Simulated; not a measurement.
Level of theory: DFT PBE, scalar-relativistic, plane waves, PAW. Settings: cutoff 420 eV, Γ-centred meshes spaced at most about 0.3 Å⁻¹, and about 0.25 Å⁻¹ or finer for metals (2π included), Gaussian smearing. Spin is collinear.

All energies are static (0 K, no zero-point motion).

Two forms of Al5CrN6 were relaxed alike.

A. (parallel moments up to 2.3 μB) Space group Pmmm (No. 47), orthorhombic, a = 2.892 Å, b = 4.101 Å, c = 8.673 Å. Al on a site of symmetry mm2 is surrounded by 6 N at 2.02–2.05 Å; Al on a second site of symmetry mm2 is surrounded by 6 N at 2.05 Å; Al on a site of symmetry mmm has 6 N at 2.04–2.05 Å; around Cr lie 6 N at 2.05–2.08 Å; N on a site of symmetry mmm has 4 Al at 2.05 Å and 2 Cr at 2.05 Å; 3 more sites not described.

B. (parallel moments up to 2.4 μB) Space group P-3m1 (No. 164), trigonal, a = 2.893 Å, c = 14.188 Å. Al on a site of symmetry 3m is surrounded by 6 N at 2.03–2.04 Å; Al on a second site of symmetry 3m has 6 N at 2.04 Å; Al on a site of symmetry -3m is surrounded by 6 N at 2.04 Å; Cr is surrounded by 6 N at 2.08 Å; around N on its first site lie 6 Al at 2.04 Å; 2 more sites not described.

Problem. Which arrangement of the elements on these sites is preferred, and by what margin?

Solution. They are level within the accuracy (2 meV/atom apart, with A the lower in these runs). The two share one framework of sites and differ in which element sits where. A has Al and Cr ordered on rock salt sites, space group Pmmm (No. 47), 8.6 Å³/atom and a gap of 0.29 eV on its mesh; B has Al and Cr ordered on rock salt sites, space group P-3m1 (No. 164), 8.6 Å³/atom and no gap. Counting N atoms around Al and Cr (those within 1.25 times the shortest such distance or 1.15 times the sum of covalent radii, 1.27 where that leaves under three), A and B both have Al 6, Cr 6. Both come from invented guesses.

The k mesh leaves some 4 meV/atom of noise in the energy of each metallic cell. Kohn–Sham gaps at this level usually fall short of measured ones. The magnetic state reached may not be the lowest. Cells relaxed within their symmetry can be saddle points.
